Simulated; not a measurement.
## Ga, A15: geometry optimisation

Theory: DFT, BLYP, plane waves (420 eV) with PAW, scalar-relativistic. The PAW files were generated under PBE, with cores re-solved for the functional.

k-point mesh 5×5×5, Fermi-Dirac smearing 0.1 eV, no spin polarisation. Cell and atoms relax.

Starting structure:

```xyz
8
Lattice="5.3919 0.0000 0.0000 0.0000 5.3919 0.0000 0.0000 0.0000 5.3919" Properties=species:S:1:pos:R:3 pbc="T T T"
Ga    0.0000    0.0000    0.0000
Ga    2.6960    2.6960    2.6960
Ga    1.3480    0.0000    2.6960
Ga    4.0440    0.0000    2.6960
Ga    2.6960    1.3480    0.0000
Ga    2.6960    4.0440    0.0000
Ga    0.0000    2.6960    1.3480
Ga    0.0000    2.6960    4.0440
```

Question: What cell does the relaxation end in?

Answer: Pm-3n with a = 5.621 Å; 22.20 Å³ per atom against 19.59 at the start (13.3 %).

Question: How much energy does the relaxation gain?

Answer: 36.6 meV per atom.

Path of the relaxation (the plane waves are chosen anew near the end, which can shift the energy a little):

```
step  E − E(final) (meV/atom)  V (Å³/atom)  P (GPa)  max force (eV/Å)
   0                    36.62       19.595     5.06             0.000
   1                     0.48       22.202     0.01             0.000
   2                     0.00       22.202     0.02             0.000
```

The BLYP relaxation behind this (8 atoms in its input) took 7 s on 4 threads of Intel Xeon Platinum 8259CL (Skylake/Cascade Lake), with a peak memory of 0.67 GiB. Launch command: `dft run input.yaml --threads 4 --pin off --max-ram 8192MiB --backend cpu --events-out ev --progress --plain --runs-dir out`. The host was shared, so the time is rough. The program was a development build.
